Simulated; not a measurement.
Theory: DFT PBE, scalar-relativistic, plane waves, PAW. All cells share a 420 eV cutoff and Γ-centred k meshes spaced at most about 0.3 Å⁻¹ (about 0.25 or finer for metals, 2π included). No spin polarisation.

Each guess is relaxed in cell and atoms at zero pressure, on a coarse mesh first where it starts far from rest and then on a converged one. The steps can't lower the symmetry of the start, but it can rise. Energies are static (0 K, no zero-point motion).

Two unrelaxed guesses for Nb3CdB:

Guess 1.

```cif
data_structure
_symmetry_space_group_name_H-M 'P6mm'
_symmetry_Int_Tables_number 183
_cell_length_a 3.5336
_cell_length_b 3.5336
_cell_length_c 7.1538
_cell_angle_alpha 90.000
_cell_angle_beta 90.000
_cell_angle_gamma 120.000
_cell_volume 77.36
loop_
_atom_site_label
_atom_site_type_symbol
_atom_site_symmetry_multiplicity
_atom_site_Wyckoff_symbol
_atom_site_fract_x
_atom_site_fract_y
_atom_site_fract_z
_atom_site_occupancy
Nb1 Nb 2 b 0.33333 0.66667 0.32462 1
Nb2 Nb 1 a 0.00000 0.00000 0.62093 1
Cd1 Cd 1 a 0.00000 0.00000 0.90782 1
B1 B 1 a 0.00000 0.00000 0.15494 1
```

Guess 2.

```cif
data_structure
_symmetry_space_group_name_H-M 'Pm-3m'
_symmetry_Int_Tables_number 221
_cell_length_a 4.1304
_cell_length_b 4.1304
_cell_length_c 4.1304
_cell_angle_alpha 90.000
_cell_angle_beta 90.000
_cell_angle_gamma 90.000
_cell_volume 70.46
loop_
_atom_site_label
_atom_site_type_symbol
_atom_site_symmetry_multiplicity
_atom_site_Wyckoff_symbol
_atom_site_fract_x
_atom_site_fract_y
_atom_site_fract_z
_atom_site_occupancy
Nb1 Nb 3 d 0.00000 0.00000 0.50000 1
Cd1 Cd 1 b 0.50000 0.50000 0.50000 1
B1 B 1 a 0.00000 0.00000 0.00000 1
```

Question: Do they relax into the same structure? If not, which is lower?

Answer: No. Guess 2 ends lower, by 1.01 eV/atom. Guess 1: P6mm at 15.5 Å³/atom → P6mm at 23.6 Å³/atom; Guess 2: Pm-3m at 14.1 Å³/atom → Pm-3m (antiperovskite type) at 17.1 Å³/atom. Counting Cd or Nb atoms around B (for each partner element, those within 1.25 times its shortest distance or 1.15 times the sum of covalent radii, where it is the nearest in units of that sum or under 1.3), the end of guess 1 has B 8 and the end of guess 2 has B 6. End of guess 1. Conventional cell: a = 4.286 Å, c = 7.428 Å. Nb on a site of symmetry 3m has 3 Nb at 2.47 Å, 3 B at 2.52 Å and 3 Nb at 3.03 Å; Cd has 1 B at 2.29 Å and 1 Nb at 2.91 Å; around B lie 1 Nb at 2.23 Å, 1 Cd at 2.29 Å and 6 Nb at 2.52 Å; 1 more site not described. End of guess 2. Conventional cell: a = 4.403 Å. Around Nb lie 2 B at 2.20 Å, 4 Cd at 3.11 Å and 8 Nb at 3.11 Å; Cd is surrounded by 12 Nb at 3.11 Å; B has 6 Nb at 2.20 Å.

Ends held by symmetry can be saddle points.
